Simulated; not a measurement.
Several occupations of a fcc lattice at one composition, 3 Rh, 3 Co, 3 Pd, 3 Ni. Sites, in fractions of the cell -3.711 -3.711 0.000; 0.000 3.711 3.711; -3.711 3.711 -3.711 Å:

| cell | sites |
| --- | --- |
| all | Pd (0.17 0.83 0.33) |
| 1 | Co (0.00 0.50 0.00), Co (0.83 0.17 0.67), Co (0.83 0.67 0.67), Ni (0.33 0.67 0.67), Ni (0.50 0.00 0.00), Ni (0.67 0.83 0.33), Pd (0.33 0.17 0.67), Pd (0.67 0.33 0.33), Rh (0.00 0.00 0.00), Rh (0.17 0.33 0.33), Rh (0.50 0.50 0.00) |
| 2 | Co (0.33 0.67 0.67), Co (0.50 0.50 0.00), Co (0.67 0.33 0.33), Ni (0.17 0.33 0.33), Ni (0.50 0.00 0.00), Ni (0.83 0.17 0.67), Pd (0.00 0.00 0.00), Pd (0.83 0.67 0.67), Rh (0.00 0.50 0.00), Rh (0.33 0.17 0.67), Rh (0.67 0.83 0.33) |
| 3 | Co (0.00 0.50 0.00), Co (0.50 0.00 0.00), Co (0.50 0.50 0.00), Ni (0.00 0.00 0.00), Ni (0.33 0.17 0.67), Ni (0.83 0.67 0.67), Pd (0.17 0.33 0.33), Pd (0.33 0.67 0.67), Rh (0.67 0.33 0.33), Rh (0.67 0.83 0.33), Rh (0.83 0.17 0.67) |

Each was relaxed without symmetry on coarser meshes and computed once more. Level of theory: DFT PBE, scalar-relativistic, plane waves, PAW.

Plane waves to 420 eV, a k mesh through Γ of 7×7×5 on the computed 12-atom cell and Gaussian smearing (0.10 eV); collinear spin from starting moments 2.19 2.21 2.18 0.85 0.92 0.89 0.76 0.59 0.8 0.36 0.3 0.27 μB.

Warren–Cowley parameters of the first shell of the sublattice with most elements (negative: unlike neighbours preferred):
```csv
cell,Co-Ni,Co-Pd,Co-Rh,Ni-Pd,Ni-Rh,Pd-Rh
1,-0.11,0.00,0.00,-0.11,-0.11,0.00
2,-0.22,0.00,-0.33,0.00,-0.33,-0.33
3,-0.11,0.22,0.22,0.00,0.00,-0.33
```

Problem. Which occupation is lowest in energy, and by how much?

Solution. Cells 3, 1 are lowest, within 8 meV/atom of each other and so too close to rank here.
```csv
cell,E − E(lowest) (meV/atom),V (Å³/atom)
3,0.0,13.09
1,4.3,13.04
2,14.9,13.07
```

The final mesh leaves forces up to 0.11 eV/Å and stresses up to 0.6 GPa: the relaxation ran on a coarser mesh, so the cell's shape, its bonds and its energy belong partly to that mesh.

Cost: 6 runs of about 2 core-hours in all (earlier runs that led there not counted), on Intel Xeon Platinum 8488C (Sapphire Rapids) (shared hosts).